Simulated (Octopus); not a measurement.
# TePt (Pm-3m) in Octopus: reference runs

Reference runs on TePt: the cell as given.

Everything below comes from runs of Octopus 16.4. Logs are shortened: lines on timing, memory, paths and dates and some standing lists are left out, and cuts for length are marked.

**1. The crystal as given**

Symmetry: Pm-3m, No. 221, cubic system. Conventional cell: a = 3.559 Å, b = 3.559 Å, c = 3.559 Å, α = 90.00°, β = 90.00°, γ = 90.00°. Around Pt (site symmetry m-3m) lie 8 Te at 3.08 Å. Te (site symmetry m-3m) has 8 Pt at 3.08 Å as nearest neighbours.

Measurements of this composition are mostly on another form, of space group No. 166.

**2. Single point, PBE**

inp

```
CalculationMode = gs
UnitsOutput = eV_Angstrom
PeriodicDimensions = 3
ExperimentalFeatures = yes
PseudopotentialSet = none
%Species
 "Pt" | species_pseudo | file | "Pt.upf"
 "Te" | species_pseudo | file | "Te.upf"
%
%LatticeParameters
 1*angstrom | 1*angstrom | 1*angstrom
%
%LatticeVectors
 3.55919028 | 0 | 0
 0 | 3.55919028 | 0
 0 | 0 | 3.55919028
%
%ReducedCoordinates
 "Pt" | 0 | 0 | 0
 "Te" | 0.5 | 0.5 | 0.5
%
%Spacing
 0.11863968*angstrom | 0.11863968*angstrom | 0.11863968*angstrom
%
DerivativesOrder = 8
%KPointsGrid
 8 | 8 | 8
%
KPointsUseSymmetries = yes
XCFunctional = gga_x_pbe + gga_c_pbe
SmearingFunction = fermi_dirac
Smearing = 0.05*eV
ExtraStates = 8
Eigensolver = chebyshev_filter
ConvRelDens = 3e-7
MaximumIter = 120
%Output
 density | cube
 elf | cube
 potential | cube
%
```

Potentials or basis: PseudoDojo 0.4.1 standard (PBE).

The run is started by

```sh
> OMP_NUM_THREADS=1 octopus > out.log
```

out.log:

```text
Running octopus

Version                : 16.4
Optional libraries     :

************************** Calculation Mode **************************
Input: [CalculationMode = gs]
**********************************************************************

Input: [SpinComponents = unpolarized]

******************************* Space ********************************
Octopus will run in 3 dimension(s).
Octopus will treat the system as periodic in 3 dimension(s).
**********************************************************************

Input: [AllElectronType = no]
Input: [PseudopotentialSet = none]
Reading Coordinates from ReducedCoordinates block
Info: default mass for species Pt:  195.084000 amu.
Info: default vdW radius for species Pt:    4.327473 [b]
Info: default mass for species Te:  127.600000 amu.
Info: default vdW radius for species Te:    3.760555 [b]

****************************** Species *******************************
  Species 'Pt'
    type             : pseudopotential
    file             : 'Pt.upf'
    file format      : UPF2
    valence charge   : 18.0
    atomic number    :  78
    form on file     : kleinman-bylander
    lmax             : 3
    llocal           : -1
    projectors per l : 2
    total projectors : 8
    application form : kleinman-bylander
    orbitals         : 10
    bound orbitals   : 10

  Species 'Te'
    type             : pseudopotential
    file             : 'Te.upf'
    file format      : UPF2
    valence charge   : 16.0
    atomic number    :  52
    form on file     : kleinman-bylander
    lmax             : 2
    llocal           : -1
    projectors per l : 2
    total projectors : 6
    application form : kleinman-bylander
    orbitals         :  9
    bound orbitals   :  9

**********************************************************************

***************************** Symmetries *****************************
Space group No.  221
International: Pm-3m
Schoenflies: Oh^1
Info: The system has    48 symmorphic symmetries that can be used.
  Index                Rotation matrix                      Fractional translations
    1 :     1   0   0     0   1   0     0   0   1      0.000000    0.000000    0.000000
    2 :    -1   0   0     0  -1   0     0   0  -1      0.000000    0.000000    0.000000
    3 :     0   1   0    -1   0   0     0   0   1      0.000000    0.000000    0.000000
    4 :     0  -1   0     1   0   0     0   0  -1      0.000000    0.000000    0.000000
    5 :    -1   0   0     0  -1   0     0   0   1      0.000000    0.000000    0.000000
    6 :     1   0   0     0   1   0     0   0  -1      0.000000    0.000000    0.000000
[... 40 lines left out ...]
   47 :     1   0   0     0   0   1     0  -1   0      0.000000    0.000000    0.000000
   48 :    -1   0   0     0   0  -1     0   1   0      0.000000    0.000000    0.000000
Info: The system also has     0 nonsymmorphic symmetries (not used for electrons).
**********************************************************************

Input: [CurvMethod = curv_affine]
Input: [DerivativesStencil = stencil_star]

****************************** Lattice *******************************
  Lattice Vectors [A]
    3.559190    0.000000    0.000000
    0.000000    3.559190    0.000000
    0.000000    0.000000    3.559190
  Cell volume =            45.0872 [A^3]
  Reciprocal-Lattice Vectors [A^-1]
    1.765341    0.000000    0.000000
    0.000000    1.765341    0.000000
    0.000000    0.000000    1.765341
  Cell angles [degree]
    alpha =   90.000
    beta  =   90.000
    gamma =   90.000
**********************************************************************

Checking if the generated full k-point grid is symmetric

    35 k-points generated from parameters :
[... 134 lines left out ...]

Input: [MixField = potential] (what to mix during SCF cycles)
Input: [MixingScheme = broyden]
Info: Mixing uses    4 steps and restarts after   20 steps.
Input: [LCAOStart = lcao_states]
Input: [LCAOScaleFactor = 1.000]
Input: [LCAOMaximumOrbitalRadius = 10.58 A]

** Warning:
**   Cannot do LCAO for all states because there are not enough atomic orbitals.
**   Required: 25. Available: 19. 6 orbitals will be randomized.

Info: Unnormalized total charge =     34.005346
Info: Renormalized total charge =     34.000000

** Warning:
**   Symmetrization discrepancy ratio (scalar) =  2.14732E-05

Info: Setting up Hamiltonian.
Info: Performing initial LCAO calculation with     19 orbitals.
Info: Getting Hamiltonian matrix elements.

Eigenvalues [eV]
 #st  Spin   Eigenvalue      Occupation
#k =       1, k = (  0.000000,  0.000000,  0.000000)
   1   --   -89.525134       2.000000
   2   --   -43.768672       2.000000
   3   --   -43.768672       2.000000
   4   --   -43.768672       2.000000
   5   --   -29.310874       2.000000
   6   --   -29.310874       2.000000
[... 11 lines left out ...]
  18   --     7.336481       2.000000
  19   --     8.353531       2.000000
#k =       2, k = (  0.125000,  0.000000,  0.000000)
   1   --   -89.508764       2.000000
   2   --   -43.751850       2.000000
   3   --   -43.751850       2.000000
   4   --   -43.627505       2.000000
   5   --   -29.019589       2.000000
   6   --   -29.008555       2.000000
[... 11 lines left out ...]
  18   --     7.832812       2.000000
  19   --     9.890776       2.000000
[... 33 further k-points ...]
Fermi energy =    14.106018 eV
Generating random wavefunctions for states       20 and above
Orthogonalizing wavefunctions.
Info: Ground-state restart information will be written to 'restart/gs'.
Info: SCF using complex wavefunctions.
Info: Starting SCF iteration.

** Warning:
**   Symmetrization discrepancy ratio (scalar) =  3.58187E-02

*********************** SCF CYCLE ITER #    1 ************************
 etot  = -6.37636883E+03 abs_ev   =  1.52E+02 rel_ev   =  2.26E-01
 ediff =        2.34E+02 abs_dens =  9.14E-01 rel_dens =  2.69E-02
Matrix vector products: 875
Converged eigenvectors: 1

#  State  KPoint  Eigenvalue [eV]  Occupation    Error
      1       1      -89.526691    2.000000   ( 2.3E-08)
      1       2      -89.526664    2.000000   ( 4.4E-07)
      1       3      -89.526637    2.000000   ( 4.7E-07)
      1       4      -89.526610    2.000000   ( 4.7E-07)
      1       5      -89.526598    2.000000   ( 2.2E-06)
      1       6      -89.526571    2.000000   ( 1.5E-06)
      1       7      -89.526544    2.000000   ( 8.5E-07)
      1       9      -89.526533    2.000000   ( 2.2E-06)
[... 23 lines left out ...]
     25      28       27.297675    0.000000   ( 1.7E-01)
     23      35       27.645316    0.000000   ( 1.1E-01)
     25       1       28.245076    0.000000   ( 5.7E-02)
     25      32       28.262737    0.000000   ( 1.9E-01)
     24      34       28.387604    0.000000   ( 1.7E-01)
     24      35       28.954307    0.000000   ( 1.7E-01)
     25      34       29.450449    0.000000   ( 2.0E-01)
     25      35       30.360817    0.000000   ( 2.0E-01)

Density of states:

-----------------------------------%----------------------------------
-----------------------------------%----------------------------------
-----------------------------------%----------------------------------
-----------------------------------%----------------------------------
--------------------------%--------%-------------------%--------------
--------------------------%--------%-------------------%--------------
--------------------------%--------%------------------%%--------------
--------------------------%--------%------------------%%-%------------
%-------------------------%--------%-----------------%%%%%--%%%-------
%-------------------------%--------%-------------%%--%%%%%%%%%%%%%%---
                                                        ^

Fermi energy =     8.221633 eV

**********************************************************************

*********************** SCF CYCLE ITER #    2 ************************
 etot  = -6.39510379E+03 abs_ev   =  9.16E+00 rel_ev   =  1.35E-02
 ediff =        6.88E-01 abs_dens =  1.66E-01 rel_dens =  4.89E-03
Matrix vector products: 875
Converged eigenvectors: 0
[... 187 lines left out ...]
*********************** SCF CYCLE ITER #   18 ************************
 etot  = -6.40643025E+03 abs_ev   =  9.88E-05 rel_ev   =  1.43E-07
 ediff =        7.19E-06 abs_dens =  1.62E-06 rel_dens =  4.76E-08
Matrix vector products: 875
Converged eigenvectors: 140

#  State  KPoint  Eigenvalue [eV]  Occupation    Error
      1       1      -90.213023    2.000000   ( 1.1E-08)
      1       2      -90.212997    2.000000   ( 9.1E-09)
      1       3      -90.212971    2.000000   ( 9.1E-09)
      1       4      -90.212945    2.000000   ( 9.4E-09)
      1       5      -90.212935    2.000000   ( 8.4E-09)
      1       6      -90.212909    2.000000   ( 8.7E-09)
      1       7      -90.212883    2.000000   ( 9.1E-09)
      1       9      -90.212872    2.000000   ( 8.1E-09)
[... 23 lines left out ...]
     25      33       23.981819    0.000000   ( 1.7E-02)
     25      28       24.243994    0.000000   ( 7.0E-03)
     25      32       25.860952    0.000000   ( 1.0E-02)
     24      34       25.971005    0.000000   ( 5.8E-03)
     25      34       26.260984    0.000000   ( 1.5E-02)
     23      35       26.478337    0.000000   ( 5.7E-03)
     24      35       26.543824    0.000000   ( 1.5E-02)
     25      35       26.841947    0.000000   ( 2.4E-02)

Density of states:

-----------------------------------%----------------------------------
-----------------------------------%----------------------------------
-----------------------------------%----------------------------------
-----------------------------------%----------------------------------
---------------------------%-------%--------------------%-------------
---------------------------%-------%--------------------%-------------
---------------------------%-------%--------------------%%------------
---------------------------%-------%--------------------%%------------
%--------------------------%-------%-------------------%%%%--%%%--%---
%--------------------------%-------%--------------%%--%%%%%%%%%%%%%---
                                                          ^

Fermi energy =     7.893718 eV

**********************************************************************

Info: SCF converged in   18 iterations

** Warning:
**   Some of the states are not fully converged!

Info: Number of matrix-vector products:      15750
Info: Writing output to static/

Info: Finished writing information to 'restart/gs'.

Octopus emitted 23 warnings.
```

Wall time 6.7 min (1 thread of Arm Neoverse V2, shared host); peak memory 1.1 GiB.

What came out:

- Free energy: -6406.4374 eV
- Band gap on the k mesh: none (metal or under the smearing width)

Levels at points of the mesh, in eV from the Fermi level:
```
           k point  band 14  band 15  band 16  band 17  band 18  band 19  band 20  band 21
(0.00, 0.00, 0.00)    -2.18    -2.18    -1.22    -1.22    -1.22    -0.10     6.74     6.74
(0.50, 0.00, 0.00)    -3.34    -2.12    -1.47     1.95     1.95     4.22     4.80     5.53
(0.50, 0.50, 0.00)    -2.72    -2.72    -1.93    -1.49    -0.36     0.59     7.97     7.97
(0.50, 0.50, 0.50)    -1.45    -1.45     0.89     0.89     0.89     1.41     1.41     1.41
```

Spin-orbit coupling is left out, which matters for the levels of Pt, Te.
